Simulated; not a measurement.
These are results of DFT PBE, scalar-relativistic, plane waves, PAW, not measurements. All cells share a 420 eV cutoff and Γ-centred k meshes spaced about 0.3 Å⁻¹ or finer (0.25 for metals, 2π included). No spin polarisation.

Temperature and zero-point effects are left out.

Two relaxed structures of Si4Se3:

A.

```
Si Se
1.0
     1.87000    1.07964   12.65421
    -1.87000    1.07964   12.65421
     0.00000   -2.15929   12.65421
Si Se
4 3
Direct
  0.15815 0.15815 0.15815
  0.84186 0.84186 0.84186
  0.29135 0.29135 0.29135
  0.70865 0.70865 0.70865
  0.58981 0.58981 0.58981
  0.41019 0.41019 0.41019
  0.00000 0.00000 0.00000
```

B.

```
Si Se
1.0
    -3.49241    3.49241    3.89213
     3.49241   -3.49241    3.89213
     3.49241    3.49241   -3.89213
Si Se
4 3
Direct
  0.89957 0.14252 0.24295
  0.89957 0.65661 0.75705
  0.14252 0.89957 0.24295
  0.65661 0.89957 0.75705
  0.68732 0.18732 0.50000
  0.18732 0.68732 0.50000
  0.64350 0.64350 0.00000
```

**Question.** Which would you expect to be lower, and how large is the difference?

**Answer.** A is lower, by 103 meV/atom. A has space group R-3m (No. 166), 21.9 Å³/atom and no gap on its mesh; B has space group I4mm (No. 107), 27.1 Å³/atom and no gap. Counting Se atoms around Si (those within 1.25 times the shortest such distance or 1.15 times the sum of covalent radii, 1.27 where that leaves under three; a plus sign parts nearer from farther groups; the shortest distance is added where it exceeds 1.18 times the sum of covalent radii; a slash parts the counts of unlike sites), A has Si 3+3 from 3.8 Å/6 and B has Si 2+1. A holds Si–Si nets (shortest 2.25 Å); B holds Si–Si units of three or more atoms (shortest 2.40 Å). Even the lower one lies +0.05 eV/atom against the reference forms of the elements (uncorrected), so neither is stable at this level. In A, Si on its first site is surrounded by 3 Si at 2.25 Å; around Si on its second site lie 6 Se at 2.53–2.68 Å; Se on a site of symmetry 3m has 3 Si at 2.53 Å; 1 more site not described. In B, Si is surrounded by 2 Si at 2.40 Å, 1 Se at 2.44 Å, 1 Se at 2.62 Å and 1 Se at 2.87 Å; Se on a site of symmetry 2mm is surrounded by 2 Si at 2.44 Å and 2 Si at 2.87 Å; around Se on a site of symmetry 4mm lie 4 Si at 2.62 Å. Both come from trial cells of a structure search, whose lowest cell (Pmm2, 27.3 Å³/atom) lies 236 meV/atom below the lower of the two.

Weakly bound directions are ill-defined at this level, which has no dispersion term (R-3m), and this can change margins and order among such cells. Cells relaxed within their symmetry can be saddle points. Some structure types and database cells were kept out of the candidates from the start, so a known form may be missing.

Timing: 3 of the runs behind this (PBE cell relaxation; inputs of 7 to 14 atoms) needed 4.5 to 36 min of wall time each, on one thread of Intel Xeon at 2.5 GHz (Skylake/Cascade Lake). Launch command: `dft run input.yaml --threads 1 --pin off --max-ram 2560MiB --backend cpu --events-out ev --progress --plain --runs-dir out`. The hosts were shared, and the program was a development build.
